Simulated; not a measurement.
## Relaxing Al3Cl

Method: DFT PBE, scalar-relativistic, plane waves, PAW.

The start puts Al3Cl on the sites of a reported YCd3 cell (Cmcm, No. 63), with Cl in place of Y, Al in place of Cd, at a guessed volume.

The final relaxation ran on this input, with the default PAW datasets:

```yaml
crystal:
  lattice:
    - [3.9374830405, -4.2653462439, 0.0]
    - [3.9374830405, 4.2653462439, 0.0]
    - [0.0, 0.0, 4.9343082619]
  atoms:
    - { symbol: Al, position: [0.0858016793, 0.9141983207, 0.25] }
    - { symbol: Al, position: [0.9141983207, 0.0858016793, 0.75] }
    - { symbol: Al, position: [0.9966533275, 0.3944094299, 0.25] }
    - { symbol: Al, position: [0.0033466725, 0.6055905701, 0.75] }
    - { symbol: Al, position: [0.3944094299, 0.9966533275, 0.75] }
    - { symbol: Al, position: [0.6055905701, 0.0033466725, 0.25] }
    - { symbol: Cl, position: [0.5979388168, 0.4020611832, 0.25] }
    - { symbol: Cl, position: [0.4020611832, 0.5979388168, 0.75] }
basis:
  ecutwfc: 420
kpoints:
  mp_grid: { grid: [8, 8, 8] }
hamiltonian:
  xc: pbe
scf:
  occupations: { method: gaussian, width: 0.1 }
output:
  forces: true
  stress: true
  eigenvalues: true
relax:
  adjacent_minimum: "off"
  f_tol: 0.01
  max_steps: 80
  cell: { stress_tol: 0.05 }
```

Launched as:

```bash
dft run input.yaml --threads 1 --pin off --max-ram 2560MiB --backend cpu --events-out ev --progress --plain --runs-dir out
```

It took 47 s on 1 thread of Intel(R) Xeon(R) 6975P-C (Granite Rapids), with other jobs on the host, peak memory 0.66 GiB.

End of the output:

```
SCF converged after 6 iterations
Free energy (F): -5384.994521 eV
Harris-Foulkes:  -5384.994521 eV  (|F-HF|=1.82e-12)
Internal energy: -5384.985074 eV  (E = F + TS)
E sigma→0 (E₀):  -5384.989798 eV
Entropy (-TS):   -0.009447 eV (-1.181 meV/atom)
Fermi energy:    5.889584 eV
--- Per-component energies (eV) ---
  E_band       = -2.647311
  E_kinetic    = 450.403764
  E_local      = -593.514712  (includes V_loc(G=0)·N_el)
  E_nonlocal   = 120.502846
  E_hartree    = 222.914388
  E_xc         = -447.487717
  E_vxc        = -411.000478  (∫ρ·V_xc dr)
  E_paw        = -4121.680041  (= ΣΔE_a)
  E_vpaw       = -14.867671  (= ΣTr[D̂ρ^β])
  E_aug_tail   = 0.000170  (compensation charges beyond the density's cutoff)
  E_ewald      = -1016.123771
  E_smearing   = -0.009447  (= −TS)
  E_closure    =  0.000000  (closes the sum)
  Σ components = -5384.994521   (vs F -5384.994521, Δ=0.00e0)
--- Forces (eV/Å), atoms counted from 1 ---
  atom   1  Al     0.00000000     0.00182004     0.00000000
  atom   2  Al     0.00000000    -0.00182004     0.00000000
  atom   3  Al     0.00078719     0.00133298     0.00000000
  atom   4  Al    -0.00078719    -0.00133298     0.00000000
  atom   5  Al     0.00078719    -0.00133298     0.00000000
  atom   6  Al    -0.00078719     0.00133298     0.00000000
  atom   7  Cl     0.00000000    -0.00120675     0.00000000
  atom   8  Cl     0.00000000     0.00120675     0.00000000
  max |Σ_I F_I| component: 2.17e-19 eV/Å
--- Stress (GPa, compression-positive) ---
       -0.023895       0.000000       0.000000
        0.000000      -0.022663       0.000000
        0.000000       0.000000       0.004403
  P = ⅓ Tr σ = -0.0141 GPa (-0.141 kbar)
--- Relaxed structure (3 steps of the walk, 3 accepted, 1 SCFs on fresh bases) ---
  F+E_penalty+E_count = -5384.99452089 eV   max|allowed force component| = 1.820e-3 eV/Å   (the final SCF, on the basis selected at the relaxed cell)
  cell:  # Å, volume = 165.9742 Å³
    - [3.939990, -4.262630, 0.0]
    - [3.939990, 4.262630, 0.0]
    - [0.0, 0.0, 4.941262]
  atoms:
    - { symbol: Al, position: [0.086111, 0.913889, 0.25] }
    - { symbol: Al, position: [0.913889, 0.086111, 0.75] }
    - { symbol: Al, position: [0.996241, 0.394959, 0.25] }
    - { symbol: Al, position: [0.003759, 0.605041, 0.75] }
    - { symbol: Al, position: [0.394959, 0.996241, 0.75] }
    - { symbol: Al, position: [0.605041, 0.003759, 0.25] }
    - { symbol: Cl, position: [0.597516, 0.402484, 0.25] }
    - { symbol: Cl, position: [0.402484, 0.597516, 0.75] }
```

Absolute energies hang on the potentials; compare differences alone.

The result has space group Cmcm (No. 63). Around Al on Wyckoff site c (2 atoms of the primitive cell) lie 10 Al at 2.87–3.07 Å; Al on Wyckoff site g (4 atoms of the primitive cell) has 1 Cl at 2.32 Å; Cl has 2 Al at 2.32 Å.

Against the elements it lies at -0.13 eV/atom. The zero of energy is the elements' standard structures at the same level (Cl₂ as a molecule); no fitted shifts are applied.

The k mesh leaves about 4 meV/atom of noise in metals.

Symmetry constrained the relaxation, so the result can be a saddle point.